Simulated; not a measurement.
Method: DFT PBE, scalar-relativistic, plane waves, PAW. Each cell gets a short relaxation within its symmetry: 420 eV, a coarse mesh through Γ, smearing of 0.2 eV, at most 16 steps to 0.08 eV/Å and 0.8 GPa. No spin polarisation. Energies are free energies per atom, good to about 0.1 eV/atom between metallic cells, end volumes are rough, and groups of ends are read at 0.1 Å.

Two unrelaxed guesses for PC:

Cell 1.

```cif
data_structure
_symmetry_space_group_name_H-M 'Immm'
_symmetry_Int_Tables_number 71
_cell_length_a 3.9842
_cell_length_b 5.3270
_cell_length_c 5.9135
_cell_angle_alpha 90.000
_cell_angle_beta 90.000
_cell_angle_gamma 90.000
_cell_volume 125.51
loop_
_atom_site_label
_atom_site_type_symbol
_atom_site_symmetry_multiplicity
_atom_site_Wyckoff_symbol
_atom_site_fract_x
_atom_site_fract_y
_atom_site_fract_z
_atom_site_occupancy
P1 P 4 j 0.50000 0.00000 0.73931 1
C1 C 4 g 0.50000 0.36974 0.50000 1
```

Cell 2.

```cif
data_structure
_symmetry_space_group_name_H-M 'C2/m'
_symmetry_Int_Tables_number 12
_cell_length_a 4.5411
_cell_length_b 4.5396
_cell_length_c 8.5390
_cell_angle_alpha 90.000
_cell_angle_beta 95.619
_cell_angle_gamma 90.000
_cell_volume 175.18
loop_
_atom_site_label
_atom_site_type_symbol
_atom_site_symmetry_multiplicity
_atom_site_Wyckoff_symbol
_atom_site_fract_x
_atom_site_fract_y
_atom_site_fract_z
_atom_site_occupancy
P1 P 4 i 0.22637 0.00000 0.87221 1
C1 C 4 i 0.72951 0.00000 0.88973 1
```

Problem. Compare their energies before and after the relaxation.

Solution. As given, cell 2 is lower by 0.71 eV/atom. Relaxed, cell 1 is lower by 0.48 eV/atom, so the order turns round. Cell 1 goes from Immm at 15.7 Å³/atom to Immm at 16.0 Å³/atom and gains 1.57 eV/atom. Cell 2 goes from C2/m at 21.9 Å³/atom to C2/m at 17.6 Å³/atom and gains 0.38 eV/atom. The closest pair in cell 1 goes from C–C at 1.39 Å to C–C at 1.36 Å. The closest pair in cell 2 goes from P–C at 2.02 Å to P–C at 1.86 Å. At the end: counting C atoms around P (those within 1.25 times the shortest such distance or 1.15 times the sum of covalent radii, 1.27 where that leaves under three; a plus sign parts nearer from farther groups), cell 1 has P 2 and cell 2 has P 1+4. Cell 1 holds C–C pairs (shortest 1.36 Å); in cell 2 the shortest C–C distance is 2.72 Å.

No dispersion correction is applied, so the spacing and binding between layers, chains or molecules are poorly described (Immm, C2/m), and this can change margins and order among such cells.

Of two of the runs behind this (PBE cell relaxation; inputs of 4 atoms), the shorter took 12 s of wall time and the longer 32 s, on one thread of Intel Xeon Platinum 8488C (Sapphire Rapids). Launch command: `dft run input.yaml --threads 1 --pin off --max-ram 2560MiB --backend cpu --events-out ev --progress --plain --runs-dir out`. The hosts were shared with other jobs. The program was a development build.
